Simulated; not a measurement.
Method: DFT PBE, scalar-relativistic, plane waves, PAW. All cells share a 420 eV cutoff and Γ-centred k meshes spaced at most about 0.3 Å⁻¹ (about 0.25 or finer for metals, 2π included). No spin polarisation.

Each guess is relaxed in cell and atoms at zero pressure, on a coarse mesh first where it starts far from rest and then on a converged one. The steps can't lower the symmetry of the start, but it can rise. Energies are static (0 K, no zero-point motion).

Two unrelaxed guesses for Ge₂Te₃O:

A.

```yaml
crystal:
  lattice:
    - [5.02992, 0.00000, 0.00000]
    - [-2.51496, 4.35604, 0.00000]
    - [0.00000, 0.00000, 7.49782]
  atoms:
    - { symbol: Ge, position: [0.00000, 0.00000, 0.75380] }
    - { symbol: Ge, position: [0.00000, 0.00000, 0.24620] }
    - { symbol: Te, position: [0.50000, 0.00000, 0.00000] }
    - { symbol: Te, position: [0.00000, 0.50000, 0.00000] }
    - { symbol: Te, position: [0.50000, 0.50000, 0.00000] }
    - { symbol: O, position: [0.00000, 0.00000, 0.50000] }
```

B.

```yaml
crystal:
  lattice:
    - [3.12552, 1.80452, 4.41548]
    - [-3.12552, 1.80452, 4.41548]
    - [0.00000, -3.60904, 4.41548]
  atoms:
    - { symbol: Ge, position: [0.62934, 0.62934, 0.62934] }
    - { symbol: Ge, position: [0.37066, 0.37066, 0.37066] }
    - { symbol: Te, position: [0.00000, 0.00000, 0.50000] }
    - { symbol: Te, position: [0.00000, 0.50000, 0.00000] }
    - { symbol: Te, position: [0.50000, 0.00000, 0.00000] }
    - { symbol: O, position: [0.00000, 0.00000, 0.00000] }
```

Problem. Where do they end, and which end is lower?

Solution. A ends lower, by 0.35 eV/atom. A: P6/mmm at 27.4 Å³/atom → P6/mmm at 36.8 Å³/atom; B: R-3m at 24.9 Å³/atom → R-3m at 23.5 Å³/atom. Counting Ge or Te atoms around O (for each partner element, those within 1.25 times its shortest distance or 1.15 times the sum of covalent radii, where it is the nearest in units of that sum or under 1.3; the shortest distance is added where it is long for a bond), the end of A has O 2 and the end of B has O 6 from 2.6 Å. End of A. Conventional cell: a = 6.223 Å, c = 6.582 Å. Ge is surrounded by 1 O at 1.79 Å, 1 Ge at 2.99 Å and 6 Te at 3.45 Å; Te has 4 Te at 3.11 Å and 4 Ge at 3.45 Å; O is surrounded by 2 Ge at 1.79 Å. End of B. Conventional cell: a = 6.980 Å, c = 10.037 Å. Ge has 1 Ge at 2.67 Å and 3 Te at 2.85 Å; around Te lie 2 O at 2.62 Å and 2 Ge at 2.85 Å; O has 6 Te at 2.62 Å.

Ends held by symmetry can be saddle points. Weakly bound directions are ill-defined at this level, which has no dispersion term (P6/mmm), and this can change margins and order among such cells. Spin–orbit coupling, which can matter for Te, is left out.
